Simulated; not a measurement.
SnSe2 as a single layer and stacked, in the program: the sheet was relaxed with r2SCAN, the bulk with r2SCAN+rVV10. All cells are spin-unpolarised, without nuclear motion, and some may be hypothetical.

- 2H monolayer: the sheet's in-plane cell has a = 3.760 Å, b = 3.760 Å (γ = 120.0°), and its outermost atoms lie 3.41 Å apart along the normal. Around Sn lie 6 Se at 2.76 Å; around Se lie 3 Sn at 2.76 Å.
- 2H-MoS2 type: space group P6_3/mmc (No. 194), hexagonal; a = 3.816 Å, c = 11.746 Å in the conventional setting, 24.68 Å³ an atom. Sn has 6 Se at 2.79 Å; Se has 3 Sn at 2.79 Å.
- 3R-MoS2 type: the symmetry is R3m (No. 160, trigonal); a = 3.790 Å, c = 18.081 Å in the conventional setting, 24.99 Å³ an atom. Around Sn lie 6 Se at 2.77–2.78 Å; around Se lie 3 Sn at 2.78 Å; around Se lie 3 Sn at 2.77 Å.

Bulk gaps (eV; d direct, i indirect): 2H-MoS2 type: r2SCAN none (overlap 0.90); 3R-MoS2 type: r2SCAN none (overlap 0.38).

Problem. What happens to the gap in the single layer?

Solution. r2SCAN 0.29 i (Γ → M) eV. With r2SCAN that is +1.19 eV against 2H-MoS2 type.

Problem. How does the in-plane lattice length compare?

Solution. 3.760 Å in the sheet, 3.816 Å in 2H-MoS2 type, 3.790 Å in 3R-MoS2 type (the functionals differ).

Spin-orbit coupling is left out, which matters wherever the heavy atoms make up the band edges.

Where bands overlap the cell is a metal at that level, and these k meshes limit energies, forces and stress.

Cost: 12 timed runs behind this (inputs of 3 to 6 atoms) needed 7.9 s to 2.8 min of wall time each (median 16 s), on 2 threads of AMD EPYC 7R13 (Zen 3) or Arm Neoverse V1, plus one NVIDIA H100 GPU for 2 of the runs. The hosts were shared, and the program was a development build.
